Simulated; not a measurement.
Trial structure of Sn4Se3S, not yet relaxed:

```
Sn Se S
1.0
     8.53896    0.00000    0.00000
     0.00000    2.14011    6.03753
     0.00000   -2.14011    6.03753
Sn Se S
4 3 1
Direct
  0.00000 0.12871 0.12871
  0.50000 0.12871 0.12871
  0.75000 0.87129 0.87129
  0.25000 0.87129 0.87129
  0.00000 0.35327 0.35327
  0.75000 0.64673 0.64673
  0.25000 0.64673 0.64673
  0.50000 0.35327 0.35327
```

Computed with an electronic-structure code, DFT PBE, scalar-relativistic, plane waves, PAW. Plane waves to 420 eV, a k mesh through Γ of 2×4×4 on the computed 8-atom cell and Gaussian smearing (0.10 eV); no spin polarisation.

Energies over the elements count from the elements' standard structures at the same level, with no fitted energy shifts. The references include grey tin.

Question: How far from equilibrium is it?

Answer: The pressure is -0.8 GPa (the mean over three directions, positive in compression), the largest force is 0.52 eV/Å, and the energy is −0.43 eV/atom against the elements. The shortest distance is 2.71 Å.

Question: How much does it gain on relaxing, and where does it end?

Answer: Relaxing gains under 0.03 eV/atom in 9 ionic steps and ends at −0.425 eV/atom on the finer mesh. The symmetry stays Amm2 (No. 38). The volume per atom shrinks by 1.8 %, from 27.6 to 27.1 Å³. The shortest distance goes from 2.71 Å (Sn–S and Sn–Se) to 2.60 Å (Sn–S). Conventional cell: a = 8.515 Å, b = 4.252 Å, c = 11.968 Å. Sn on a site of symmetry mm2 has 1 Se at 2.74 Å and 4 Se at 3.02 Å; Se on a site of symmetry mm2 is surrounded by 1 Sn at 2.74 Å and 4 Sn at 3.07 Å; around S lie 1 Sn at 2.60 Å and 4 Sn at 2.97 Å; 3 more sites not described.

The last run used a 4×10×10 mesh (in the run's order of axes) for its 8-atom cell and Gaussian smearing of 0.02 eV. Weakly bound directions are ill-defined at this level, which has no dispersion term. The reference forms of S and Se are held partly by dispersion forces, which this level lacks. The relaxation can't lower the symmetry of the start. A structure relaxed within its symmetry needn't be a true minimum.

Wall-clock times with 8 atoms in the input, where recorded: PBE single point, 33 s; PBE cell relaxation (2 runs), 3.3 to 19 min each. They ran on one thread of Intel Xeon at 2.5 GHz (Skylake/Cascade Lake). Launch command: `dft run input.yaml --threads 1 --pin off --max-ram 2560MiB --backend cpu --events-out ev --progress --plain --runs-dir out`. Each time covers all that its run computed. The hosts were shared, and the program was a development build.
